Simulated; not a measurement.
## What DFT gives for Nb$_{3}$In

```
Nb In
1.0
     5.24961    0.00000    0.00000
     0.00000    5.24961    0.00000
     0.00000    0.00000    5.24961
Nb In
6 2
Cartesian
  1.3124 0.0000 2.6248
  2.6248 3.9372 0.0000
  3.9372 0.0000 2.6248
  2.6248 1.3124 0.0000
  0.0000 2.6248 3.9372
  0.0000 2.6248 1.3124
  0.0000 0.0000 0.0000
  2.6248 2.6248 2.6248
```

Level: PBE, no spin polarisation; 420 eV; 7×7×7 Γ-centred mesh; fermi-dirac occupations (width 0.1 eV); the program, fixed geometry.

- Formation energy: 0.04 eV an atom against the elements' usual phases (free molecules for gases, crystals otherwise, with no correction for O₂ or N₂), too near zero to call. Relaxing would lower it.
- Electronic structure: It is a metal, with about 12 states/eV a cell as the mean within 0.25 eV of the Fermi level, mostly Nb d (84 %).
- Stress: The pressure is 7.5 GPa (compression positive), so with the atoms held at these fractions the cell would first expand.
- Contacts: Nb–Nb at 2.62 Å: least valence density 0.45 e/Å³ and ELF 0.30 there. Nb–In at 2.93 Å: least valence density 0.24 e/Å³ and ELF 0.20 there. These are pseudo-fields; inside the PAW spheres they differ from the all-electron ones.

Origin: a known structure type with other elements, at an estimated volume, so it need not be a known compound. Caveats: many states at the Fermi level without spin polarisation, so a magnetic state may lie lower.

Cost: the run behind this (8 atoms in its input) took 2.5 min on one thread (processor not recorded). The program was a development build.
